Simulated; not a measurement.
What a trial cell of SiS3 relaxes into

Level of theory: DFT PBE, scalar-relativistic, plane waves, PAW. Cutoff 420 eV, Γ-centred k mesh, Gaussian smearing, no spin polarisation in the final step.

This is the end of a relaxation of cell and atoms.

```
CELL_PARAMETERS angstrom
2.92231 1.68720 4.63192
-2.92231 1.68720 4.63192
0.00000 -3.37439 4.63192
ATOMIC_POSITIONS crystal
Si 0.50000 0.50000 0.50000
Si 0.00000 0.00000 0.00000
S 0.06333 0.43667 0.75000
S 0.75000 0.06333 0.43667
S 0.43667 0.75000 0.06333
S 0.93667 0.56333 0.25000
S 0.25000 0.93667 0.56333
S 0.56333 0.25000 0.93667
```

Formation energies are uncorrected and refer to the elements' standard structures at the same level.

Q: What space group does it have?

A: R-3c (No. 167). Conventional cell: a = 5.845 Å, c = 13.896 Å. Around Si lie 6 S at 2.32 Å; S is coordinated by 2 Si at 2.32 Å.

Q: How far does it lie from the elements in energy?

A: 0.10 eV/atom.

Q: Is it a metal?

A: Yes, bands cross the Fermi level on the 9×9×9 mesh.

The final run used a 9×9×9 mesh on its 8-atom cell and 0.10 eV smearing. For metals, differences of a few meV/atom aren't resolved. The cell came from a trial start, so SiS3 may not exist in this structure.

Timing: 6 timed runs behind this (inputs of 2 to 32 atoms) needed 1.4 to 77 s of wall time each (median 22 s), on 1 to 10 threads of Intel Xeon Platinum 8259CL (Skylake/Cascade Lake), where recorded. Some hosts were shared, so the times are rough. The program was a development build.
